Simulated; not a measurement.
Computed with DFT PBE, scalar-relativistic, plane waves, PAW. All cells share a 420 eV cutoff and Γ-centred k meshes spaced at most about 0.3 Å⁻¹ (about 0.25 or finer for metals, 2π included). No spin polarisation.

All energies are static (0 K, no zero-point motion).

Two relaxed structures of CsLi3P2:

A.

Space group P6/mmm (No. 191). a = 7.881 Å, b = 7.881 Å, c = 3.315 Å, α = 90.00°, β = 90.00°, γ = 120.00°
| atom | site | symmetry | x | y | z |
| --- | --- | --- | --- | --- | --- |
| Cs | 1a | 6/mmm | 0.0000 | 0.0000 | 0.0000 |
| Li | 3g | mmm | 0.5000 | 0.0000 | 0.5000 |
| P | 2d | -6m2 | 0.3333 | 0.6667 | 0.5000 |

B.

Space group P6/mmm (No. 191). a = 6.937 Å, b = 6.937 Å, c = 3.181 Å, α = 90.00°, β = 90.00°, γ = 120.00°
```json
{"atom": "Cs", "site": "1a", "symmetry": "6/mmm", "x": "0.0000", "y": "0.0000", "z": "0.0000"}
{"atom": "Li", "site": "3g", "symmetry": "mmm", "x": "0.5000", "y": "0.0000", "z": "0.5000"}
{"atom": "P", "site": "2c", "symmetry": "-6m2", "x": "0.3333", "y": "0.6667", "z": "0.0000"}
```

Task: Which would you expect to be lower, and how large is the difference?

Result: B is lower, by 293 meV/atom. A has space group P6/mmm (No. 191), 29.7 Å³/atom and no gap on its mesh; B has space group P6/mmm (No. 191), 22.1 Å³/atom and no gap. Counting P atoms around Cs and Li (those within 1.25 times the shortest such distance or 1.15 times the sum of covalent radii, 1.27 where that leaves under three; the shortest distance is added where it exceeds 1.18 times the sum of covalent radii), A has Cs 12 from 4.8 Å, Li 2 and B has Cs 6, Li 4. The denser one is the lower, and pressure would at first widen the difference. Both come from invented guesses. The lowest form computed isn't among them: it has space group R-3m (No. 166), 28.7 Å³/atom and lies 53 meV/atom below the best shown.

Cells relaxed within their symmetry can be saddle points. Some structure types and database cells were kept out of the candidates from the start, so a known form may be missing.
